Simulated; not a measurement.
The elements of this relaxed trial crystal are hidden behind letters.

```
lattice vectors (Å)
   4.6738    0.0000    0.0000
   0.0000    4.6738    0.0000
   0.0000    0.0000    8.9747
fractional positions
X 0.5000 0.0000 0.9649
X 0.0000 0.5000 0.9649
X 0.0000 0.0000 0.3645
Z 0.0000 0.0000 0.7185
Z 0.5000 0.5000 0.2572
```

Theory: DFT PBE, scalar-relativistic, plane waves, PAW. The final run on the 5-atom cell used 420 eV, a Γ-centred 8×8×6 mesh, 0.10 eV smearing and no spin polarisation.

- Space group: P4mm (No. 99)
- Conventional cell: a = 4.674 Å, c = 8.975 Å
- Volume per atom: 39.21 Å³
- Density: 6.75 g/cm³
- Formation energy: −0.07 eV/atom
- Gap on the 8×8×6 mesh of the 5-atom cell: 0 eV (a metal)

Energies are uncorrected and count from the elements' standard states at the same level.

Question: X is a p-block element of period 5 and Z is a p-block element of period 6. Which elements are they?

Answer: X = Te, Z = Pb, so the formula is Te3Pb2. Density times volume gives a mean mass of 6.75 × 39.21/1.6605 = 159.4 u per atom, and this set has 159.4 u. Among the elements that the hints allow, noble gases aside, only these give it. Te on a site of symmetry 2mm is surrounded by 2 Pb at 3.22 Å, 4 Te at 3.30 Å and 2 Pb at 3.51 Å; Te on a site of symmetry 4mm is surrounded by 1 Pb at 3.18 Å and 4 Pb at 3.44 Å; Pb on its first site is surrounded by 5 Te at 3.18–3.22 Å; 1 more site not described.

Spin–orbit coupling, which can matter for Pb and Te, is left out. A structure relaxed within its symmetry needn't be a true minimum. Another cell of Te3Pb2 relaxed alike, in P-4m2, lies 37 meV/atom lower, so this cell isn't the stable form at this level.

Wall time of the runs with 5 atoms in the input, where recorded: PBE single point, 4.4 s; PBE cell relaxation (3 runs), 43 s to 6.2 min each. They ran on one thread of Intel Xeon 6975P-C (Granite Rapids). Launch command: `dft run input.yaml --threads 1 --pin off --max-ram 2560MiB --backend cpu --events-out ev --progress --plain --runs-dir out`. This isn't a like-for-like benchmark. The hosts were shared, so the times are rough. The program was a development build.
